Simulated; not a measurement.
Phonons of BaO (CsCl-type structure)

Computed with an electronic-structure code (plane waves, PAW, 420 eV cutoff): PBEsol, scalar-relativistic, no spin polarisation, Gaussian smearing of 0.05 eV; PAW files: the program's generated set soft_2.

```
Ba O
1.0
     3.27565    0.00000    0.00000
     0.00000    3.27565    0.00000
     0.00000    0.00000    3.27565
Ba O
1 1
Cartesian
  0.0000 0.0000 0.0000
  1.6378 1.6378 1.6378
```

This is a trial structure: the heavier alkaline earths' oxides and chalcogenides take the rock-salt structure.

Force constants come from finite displacements in a 2×2×2 supercell (the unit cell's 8×8×8 k-mesh, folded to it); the long-range dipole term is included. Points in reciprocal vectors of this cell: Γ = (0.000, 0.000, 0.000), X = (0.000, 0.500, 0.000), M = (0.500, 0.500, 0.000), R = (0.500, 0.500, 0.500).

Frequencies at the named points (cm⁻¹, imaginary ones negative):
```
point                 ω (cm⁻¹)
    Γ        -53 -53 0 0 0 390
    X  -60 -60 157 157 181 403
    M  -84 -36 128 128 256 256
    R  115 115 115 303 303 303
```

Q: Is the structure dynamically stable along this path, and where does the spectrum end?

A: No: a branch is imaginary, down to 84i cm⁻¹ at M. The highest frequency is 403 cm⁻¹, at X. Points that don't fit the supercell are interpolated.

Run time: 28 s on 4 threads of Arm Neoverse V1, on a shared host, peak memory 1 GiB.

No spin–orbit coupling, a notable omission for heavy elements.
